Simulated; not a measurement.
System: H$_{5}$PbCI$_{3}$N$_{2}$, a cell derived from the structure in space group 25 by a strain and random displacements, 12 atoms in the cell.

```
CELL_PARAMETERS angstrom
-0.09033 0.00355 6.05268
6.25845 -0.03885 -0.09227
-0.03893 6.49837 0.00364
ATOMIC_POSITIONS crystal
H 0.63064 0.31233 0.43034
H 0.63530 0.30647 0.02245
H 0.06247 0.30150 0.21555
H 0.88882 0.31122 0.90672
H 0.88402 0.29730 0.53647
Pb 0.33595 0.80368 0.72257
C 0.89845 0.31021 0.22892
I 0.34973 0.80868 0.22069
I 0.82840 0.80197 0.71340
I 0.28809 0.29992 0.71715
N 0.79126 0.30634 0.04618
N 0.80053 0.30858 0.40015
```

Method: PBE, plane waves, PAW datasets (generated soft set 1).

Cutoff 420 eV; k-mesh 2×2×2 Γ-centred; Fermi–Dirac smearing of 0.15 eV; no spin polarisation; no spin–orbit coupling.

As given, the pressure is 4.38 GPa.

```tsv
atom	Fx (eV/Å)	Fy (eV/Å)	Fz (eV/Å)
H1	-0.014	-0.765	0.722
H2	0.096	-0.004	-3.179
H3	-0.120	0.077	3.997
H4	-0.060	2.009	-0.873
H5	0.062	-0.413	0.468
Pb6	-0.046	0.153	0.080
C7	-0.177	-4.105	-4.033
I8	0.014	0.011	0.040
I9	-0.005	-0.112	0.030
I10	0.074	-0.034	-0.141
N11	0.161	-0.450	5.016
N12	0.015	3.633	-2.128
```

Problem. The cell is scaled to 98 % of its volume at fixed fractional coordinates. What happens?

Solution. The pressure rises by 1.264 GPa to 5.647 GPa, a clamped-ion bulk modulus of about 63 GPa at this volume, and the free energy changes by +12.8 meV/atom.

| atom | Fx (eV/Å) | Fy (eV/Å) | Fz (eV/Å) |
| --- | --- | --- | --- |
| H1 | -0.005 | -0.722 | 0.475 |
| H2 | 0.102 | -0.067 | -3.571 |
| H3 | -0.143 | 0.053 | 4.383 |
| H4 | -0.057 | 1.833 | -0.772 |
| H5 | 0.042 | -0.168 | 0.597 |
| Pb6 | -0.051 | 0.161 | 0.073 |
| C7 | -0.157 | -4.298 | -3.910 |
| I8 | 0.015 | 0.018 | 0.045 |
| I9 | -0.005 | -0.121 | 0.051 |
| I10 | 0.079 | -0.036 | -0.148 |
| N11 | 0.156 | -0.614 | 5.096 |
| N12 | 0.023 | 3.962 | -2.320 |

The stress includes the program's correction for the finite plane-wave basis.

The k-mesh is coarse, so these values belong to this mesh and can lie far from the converged ones. Spin–orbit coupling is left out, which matters for 6p elements such as Tl, Pb and Bi.
